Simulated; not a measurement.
Method: DFT PBE, scalar-relativistic, plane waves, PAW. Cutoff 420 eV, Γ-centred meshes of about 0.25 Å⁻¹ or finer for metals and 0.3 Å⁻¹ for insulators (2π included), Gaussian smearing. No spin polarisation.

Relaxed structures of LaAl3N2, with energies over the first row. Coordination counts N atoms around Al and La (those within 1.25 times the shortest such distance or 1.15 times the sum of covalent radii, 1.27 where that leaves under three; a plus sign parts nearer from farther groups; the shortest distance is added where it exceeds 1.18 times the sum of covalent radii; a slash parts the counts of unlike sites).

```tsv
#	form	sites	V (Å³/atom)	coordination	ΔE (meV/atom)
1	I4mm	La 2a; Al 4b, 2a; N 2a, 2a	16.0	La 1+1, Al 1/4	0
2	Cm	La 2a; Al 2a, 2a, 2a; N 2a, 2a	16.7	La 2, Al 2/3	7
3	R-3m	La 3a; Al 3b, 6c; N 6c	15.4	La 6, Al 1/2	49
4	Immm	La 2b; Al 4i, 2d; N 4j	15.8	La 2, Al 2+2/2+8 from 3.5 Å	94
5	Immm	La 2b; Al 4j, 2c; N 4i	17.8	La 4, Al 2/2+8 from 3.4 Å	127
```

A further structure, relaxed alike:

```xyz
6
Lattice="0.0000 3.0922 5.8721 2.7609 0.0000 5.8721 2.7609 3.0922 0.0000" Properties=species:S:1:pos:R:3 pbc="T T T"
La    2.7609    3.0922    9.5863
Al    2.7609    3.0922    2.4611
Al    2.7609    4.3732    6.5390
Al    2.7609    1.8111    6.5390
N     1.3804    1.5461    2.1176
N     4.1413    4.6383    7.9897
```

Q: Where does it fall in the ranking, and at what energy?

A: It falls between rows 3 and 4, 71 meV/atom above row 1, with space group Fmm2 (No. 42) and 16.7 Å³/atom. Counting N atoms around Al and La, this cell has La 4, Al 2/4 and row 1 has La 1+1, Al 1/4. La has 4 N at 2.62 Å, 2 Al at 3.03 Å, 6 Al at 3.31–3.36 Å, 4 La at 4.15 Å and 4 Al at 4.15 Å; Al on a site of symmetry mm2 is surrounded by 4 N at 2.10 Å, 2 Al at 2.55 Å, 2 La at 3.03 Å and 2 La at 3.34 Å; around Al on a site of symmetry m lie 2 N at 2.02 Å, 2 Al at 2.55–2.56 Å, 2 Al at 2.81 Å and 2 La at 3.31–3.36 Å; N is surrounded by 4 Al at 2.02–2.10 Å and 2 La at 2.62 Å.

For metals, differences of a few meV/atom aren't resolved. Cells relaxed within their symmetry can be saddle points.

Wall times, where recorded: PBE cell relaxation (6 runs, 6 atoms), 2.7 to 5.4 min each on one thread; PBE phonon run, 6.5 min on 3 threads. They ran on Arm Neoverse V2. Launch command of the longest: `dft run input.yaml --threads 3 --pin off --max-ram 7680MiB --backend cpu --events-out ev --progress --plain --runs-dir out`. This isn't a like-for-like benchmark. The hosts were shared, and the program was a development build.
